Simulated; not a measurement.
input.yaml

```yaml
crystal:
  lattice:
    - [0.0, 3.0201625121, 3.0201625121]
    - [3.0201625121, 0.0, 3.0201625121]
    - [3.0201625121, 3.0201625121, 0.0]
  atoms:
    - { symbol: Sm, position: [0.0, 0.0, 0.0], spin: 5.544 }
    - { symbol: Sm, position: [0.5, 0.5, 0.5], spin: -5.544 }
hamiltonian:
  xc: lda
  pseudopotentials:
    kind: paw
    paw:
      Sm: "pseudopotentials/Sm.paw"
basis:
  ecutwfc: 420
  fft_grid_basis: typed
kpoints:
  mp_grid: { grid: [12, 12, 12], shift: [0, 0, 0] }
magnetization:
  spin_polarized: true
scf:
  occupations: { method: fermi_dirac, width: 0.05 }
```

and its output:

```
Warning: the record states the generating functional pbe (its physics header spells it `PBE`), which answers neither for hamiltonian.xc's functional nor for the lda family's — results may be inconsistent (PPs are generated against a specific XC)
band count auto-derived: 30 (N_el = 32.0; filled up to band 16; 26 by the electrons, moments and atoms)
Engine: dft, x86_64-unknown-linux-gnu
Pseudopotentials: kind: paw
Pseudopotential: Sm, paw, valence charge 16, recommended cutoff 420 eV (normal) 
Functional definition: SPW92
  exchange = slater_x
  correlation = pw_c
Crystal: 2 atoms, lattice volume = 55.096 Å³
Basis set: ecut = 420 eV, 1067 PW (Γ)
Bands: 30, of which v1, the nominal top of the filled ones, is band 16 counted from 1 (15 counted from 0)
Symmetry: 48 space group operations
Space group: Fm-3m (ITA 225), of the structure as read, at distance tolerance 3.8e-5 Å
Magnetic group: BNS 225.121 (UNI 1623), of the structure as read, at distance tolerance 3.8e-5 Å
k-points: 72 of 1728
Non-local potential: Sm, projectors of the file, l = 0: 3, l = 1: 2, l = 2: 2, l = 3: 3
PAW form: soft (Blöchl's): semilocal exchange-correlation on the pseudo side does not see the compensation charge
PAW frozen core: Sm, regenerated for the run's functional, and the local potential with it (the file was generated under x = pbe(κ = 0.804, μ = 0.2195149727645171), c = pbe(β = 0.06672455060314922))
PAW one-centre angular grid: Sm, 590 points (default); XC on 64 Gauss nodes
Initial density: superposition of atomic densities (chi_scale 0.1, normalization cell)
Starting moments: Σ|m| = 11.088 μB on 2 of 2 sites
Starting magnetic order: antiferromagnet; a translation exchanges its spin sublattices: spin-degenerate at every k-point
Initial wavefunctions: pseudopotential atomic-orbital guess
Functional: x = slater, c = lda
SCF iter   1: F=—  HF=-16098.033944 eV  |F-HF|=—  |Δ(HF+E_count)|=         —  Δρ=9.96e-3 (↑9.96e-3 ↓9.96e-3)  dr2=4.64e-2  dr2_m=3.27e-2  M=0.000 μB ∫|m|=10.603 μB  β_m=0.30  ethr=3.10e-3  ⟨swp⟩=5.1  Hψ=15615  notcnv=0  defer=98
Mixer restart at iter 1: flushing history
spin=Collinear: Kerker preconditioning applied to the charge; magnetization (m = ρ↑ − ρ↓) channel mixes plain (no charge-response kernel on spin).
SCF iter   2: F=—  HF=-16097.965579 eV  |F-HF|=—  |Δ(HF+E_count)|=   6.84e-2  Δρ=8.39e-3 (↑8.39e-3 ↓8.39e-3)  dr2=9.03e-3  dr2_m=2.84e-2  M=-0.000 μB ∫|m|=10.658 μB  β_m=0.65  ethr=1.45e-4  ⟨swp⟩=3.6  Hψ=8929  notcnv=0  defer=598
SCF iter   3: F=—  HF=-16097.460032 eV  |F-HF|=—  |Δ(HF+E_count)|=   5.06e-1  Δρ=8.01e-3 (↑8.01e-3 ↓8.00e-3)  dr2=2.91e-2  dr2_m=2.13e-2  M=0.000 μB ∫|m|=10.793 μB  β_m=0.82  ethr=2.82e-5  ⟨swp⟩=3.0  Hψ=9182  notcnv=0  defer=598
...
SCF iter  14: F=—  HF=-16095.774227 eV  |F-HF|=—  |Δ(HF+E_count)|=   2.32e-4  Δρ=8.37e-5 (↑8.37e-5 ↓3.85e-5)  dr2=4.80e-6  dr2_m=1.05e-6  M=0.000 μB ∫|m|=11.211 μB  β_m=0.76  ethr=2.30e-7  ⟨swp⟩=2.1  Hψ=8069  notcnv=0  defer=594
SCF iter  15: F=—  HF=-16095.774204 eV  |F-HF|=—  |Δ(HF+E_count)|=   2.21e-5  Δρ=7.06e-5 (↑6.45e-5 ↓7.06e-5)  dr2=3.98e-6  dr2_m=1.15e-6  M=-0.000 μB ∫|m|=11.209 μB  β_m=0.77  ethr=1.50e-8  ⟨swp⟩=2.2  Hψ=7510  notcnv=0  defer=570
SCF iter  16: F=—  HF=-16095.774228 eV  |F-HF|=—  |Δ(HF+E_count)|=   2.35e-5  Δρ=7.51e-6 (↑7.14e-6 ↓7.51e-6)  dr2=4.47e-8  dr2_m=1.37e-8  M=0.000 μB ∫|m|=11.211 μB  β_m=0.89  ethr=1.24e-8  ⟨swp⟩=2.1  Hψ=7072  notcnv=0  defer=570
SCF iter  17: F=—  HF=-16095.774228 eV  |F-HF|=—  |Δ(HF+E_count)|=   2.17e-7  Δρ=2.99e-6 (↑1.90e-6 ↓2.99e-6)  dr2=4.26e-9  dr2_m=1.67e-9  M=0.000 μB ∫|m|=11.212 μB  β_m=0.86  ethr=1.40e-10  ⟨swp⟩=2.9  Hψ=8602  notcnv=0  defer=570
SCF iter  18: F=—  HF=-16095.774228 eV  |F-HF|=—  |Δ(HF+E_count)|=   6.37e-9  Δρ=7.97e-7 (↑7.97e-7 ↓3.78e-7)  dr2=4.95e-10  dr2_m=7.69e-11  M=0.000 μB ∫|m|=11.212 μB  β_m=0.93  ethr=1.33e-11  ⟨swp⟩=2.1  Hψ=7119  notcnv=0  defer=570
SCF iter  19: F=—  HF=-16095.774228 eV  |F-HF|=—  |Δ(HF+E_count)|=   1.33e-9  Δρ=1.96e-7 (↑1.96e-7 ↓1.76e-7)  dr2=5.67e-11  dr2_m=7.54e-12  M=0.000 μB ∫|m|=11.212 μB  β_m=0.88  ethr=1.55e-12  ⟨swp⟩=2.0  Hψ=6836  notcnv=0  defer=570
SCF iter  20: F=-16095.774228 eV  HF=-16095.774228 eV  |F-HF|=3.82e-8  |Δ(HF+E_count)|=  3.42e-10  Δρ=6.21e-6 (↑6.21e-6 ↓4.39e-6)  dr2=3.64e-8  dr2_m=7.28e-9  M=-0.000 μB ∫|m|=11.212 μB  ethr=1.00e-12  ⟨swp⟩=8.2  Hψ=16745  notcnv=0
SCF 1 converged in 20 iterations: F = -16095.774228 eV  dr2 = 3.64e-8
SCF converged after 20 iterations
Magnetization: -0.0001 μB (16.0000 up, 16.0000 down)
Absolute magnetization: 11.2117 μB (∫|ρ↑−ρ↓|, with the PAW one-centre terms)
Spin contamination: 5.4595 ħ² per cell (⟨S²⟩ above its minimum at these occupations)
Per-site moments (μB) at R_I (Å): [(5.543782787964733, 1.24581703624125), (-5.543869511101831, 1.24581703624125)]
Free energy (F): -16095.774228 eV
Harris-Foulkes:  -16095.774228 eV  (|F-HF|=3.82e-8)
Internal energy: -16095.622150 eV  (E = F + TS)
E sigma→0 (E₀):  -16095.698189 eV
Entropy (-TS):   -0.152078 eV (-76.039 meV/atom)
Fermi energy:    14.230186 eV
--- Per-component energies (eV) ---
  E_band       = 69.737359
  E_kinetic    = 678.170877
  E_local      = -2831.394539  (includes V_loc(G=0)·N_el)
  E_nonlocal   = 815.771396
  E_hartree    = 1118.168735
  E_xc         = -351.859006
  E_vxc        = -387.464797  (∫ρ·V_xc dr)
  E_paw        = -12063.349516  (= ΣΔE_a)
  E_vpaw       = -441.684814  (= ΣTr[D̂ρ^β])
  E_aug_tail   = -0.000001  (compensation charges beyond the density's cutoff)
  E_ewald      = -3463.110306
  E_core_change = 1.980210  (= ΣΔE_core)
  E_smearing   = -0.152078  (= −TS)
  E_closure    = -0.000000  (closes the sum)
  Σ components = -16095.774228   (vs F -16095.774228, Δ=0.00e0)
--- Band table (eV; the first three rows and the last of 144) ---
  k-point 0 ↑: bands = ["-25.6368", "-23.0975", "-5.4950", "-5.4950", "-5.4950", "-3.0328", "-3.0328", "-3.0328", "10.6431", "13.3605", "13.3605", "13.3605", "13.5660", "13.5660", "13.9496", "14.1277", "14.1277", "14.1277", "14.1283", "14.1283", "14.1283", "17.2508", "17.7014", "17.7014", "17.7014", "17.8541", "17.8541", "17.8541", "21.3701", "23.0744"]
  k-point 1 ↑: bands = ["-25.6323", "-23.1021", "-5.4887", "-5.4829", "-5.4829", "-3.0750", "-3.0623", "-3.0623", "10.8121", "13.2853", "13.4257", "13.4257", "13.6557", "13.6557", "14.0088", "14.1287", "14.1423", "14.1548", "14.1548", "14.1665", "14.1665", "17.3083", "17.6883", "17.6996", "17.6996", "17.8540", "17.8562", "17.8562", "21.5698", "22.7082"]
  k-point 2 ↑: bands = ["-25.6200", "-23.1148", "-5.4707", "-5.4484", "-5.4484", "-3.1896", "-3.1439", "-3.1439", "11.2964", "13.1743", "13.5836", "13.5836", "13.8362", "13.8362", "14.0694", "14.1313", "14.2053", "14.2715", "14.2715", "14.3567", "14.3567", "17.4412", "17.6455", "17.6913", "17.6913", "17.8536", "17.8654", "17.8654", "21.7843", "22.2167"]
  k-point 71 ↓: bands = ["-25.5615", "-23.1584", "-5.9453", "-5.9453", "-5.2972", "-3.5316", "-2.7845", "-2.7845", "13.1068", "13.1068", "13.9722", "13.9862", "13.9862", "13.9892", "14.1707", "14.3556", "14.3556", "14.6213", "14.8371", "16.8967", "17.3981", "17.5499", "17.5499", "17.6733", "17.8146", "17.8146", "18.3337", "18.3729", "18.5507", "19.3260"]
```

Launched by

```sh
dft run input.yaml --threads 4 --pin off --max-ram 8192MiB --backend cpu --events-out ev --progress --plain --runs-dir out
```

On 4 threads of Intel(R) Xeon(R) Processor @ 2.50GHz (Skylake/Cascade Lake) (shared host) this took about 38 s of wall time and 130 s of CPU time, with 0.56 GiB at the peak.

Open f shells have many self-consistent states, so the state found may not be the lowest.
